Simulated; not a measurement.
Theory: DFT PBE, scalar-relativistic, plane waves, PAW. Settings: cutoff 420 eV, Γ-centred meshes spaced at most about 0.3 Å⁻¹, and about 0.25 Å⁻¹ or finer for metals (2π included), Gaussian smearing. No spin polarisation.

These are static total energies at zero pressure.

Compare these two cells of CaZr, each relaxed at this level.

A.

```yaml
crystal:
  lattice:
    - [3.26625, 0.00000, 0.00000]
    - [0.00000, 3.26625, 0.00000]
    - [0.00000, 0.00000, 5.31363]
  atoms:
    - { symbol: Ca, position: [0.50000, 0.50000, 0.50000] }
    - { symbol: Zr, position: [0.00000, 0.00000, 0.00000] }
```

B.

```yaml
crystal:
  lattice:
    - [3.31700, 0.00000, 0.00000]
    - [-1.65850, 2.87261, 0.00000]
    - [0.00000, 0.00000, 5.94022]
  atoms:
    - { symbol: Ca, position: [0.66667, 0.33333, 0.00000] }
    - { symbol: Zr, position: [0.00000, 0.00000, 0.50000] }
```

Question: Which is lower in energy, and by how much?

Answer: B is lower, by 77 meV/atom. A has the CuAu (L1_0) type, space group P4/mmm (No. 123), 28.3 Å³/atom and no gap on its mesh; B has Ca and Zr ordered on hcp sites, space group P-6m2 (No. 187), 28.3 Å³/atom and no gap. Even the lower one lies +0.39 eV/atom against the reference forms of the elements (uncorrected), so neither is stable at this level. In A, around Ca lie 4 Ca at 3.27 Å and 8 Zr at 3.52 Å; Zr has 4 Zr at 3.27 Å and 8 Ca at 3.52 Å. In B, Ca is surrounded by 6 Ca at 3.32 Å and 6 Zr at 3.53 Å; around Zr lie 6 Zr at 3.32 Å and 6 Ca at 3.53 Å. Both come from invented guesses.

Cells relaxed within their symmetry can be saddle points.
